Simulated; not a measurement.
# Two states of MnF2

```
Mn F
1.0
    -0.00129    2.46586    2.42699
     2.47037   -0.01091    2.43661
     2.46324    2.46835   -0.00378
Mn F
1 2
Direct
  0.97154 0.01966 0.01074
  0.23630 0.22740 0.24482
  0.74025 0.74019 0.73213
```

The numbers come from plane-wave PAW DFT: r2SCAN, 500 eV, 6×6×6 (shifted by 0.5, 0, 0 steps) k points, fermi-dirac occupations (width 0.1 eV). Nothing was relaxed.

State A: no moments (no spin polarisation). State B: Mn1 up (collinear spin).

Q: Which state is lower, and how do they differ?

A: State B is lower by 1293.4 meV an atom at zero smearing; in free energy at this smearing B lies -1272.1 meV an atom from A.

```json
{"state": "A", "free energy (meV/atom)": "1272.1", "largest moment in a small sphere (μB)": "0.00", "net moment (μB/cell)": "0.00", "gap on mesh (eV)": "metal", "pressure (GPa)": "-0.3", "largest force (eV/Å)": "0.91"}
{"state": "B", "free energy (meV/atom)": "0.0", "largest moment in a small sphere (μB)": "4.14", "net moment (μB/cell)": "5.00", "gap on mesh (eV)": "2.84", "pressure (GPa)": "26.3", "largest force (eV/Å)": "1.28"}
```

Origin: a cell with some sites substituted, so it need not be a known compound. Caveats: an odd or shifted mesh can miss the band edges, so this level's true gap may be smaller; atoms or cell far from equilibrium; odd electron count without spin polarisation, so a magnetic state may lie lower; the Fermi level lies in a narrow band between gaps, which spin or distortion may split; the k mesh is coarse if the cell is a metal.

Of two timed runs behind this (inputs of 3 atoms), the shorter needed 41 s of wall time and the longer 64 s, on one thread (processor not recorded). The program was a development build.
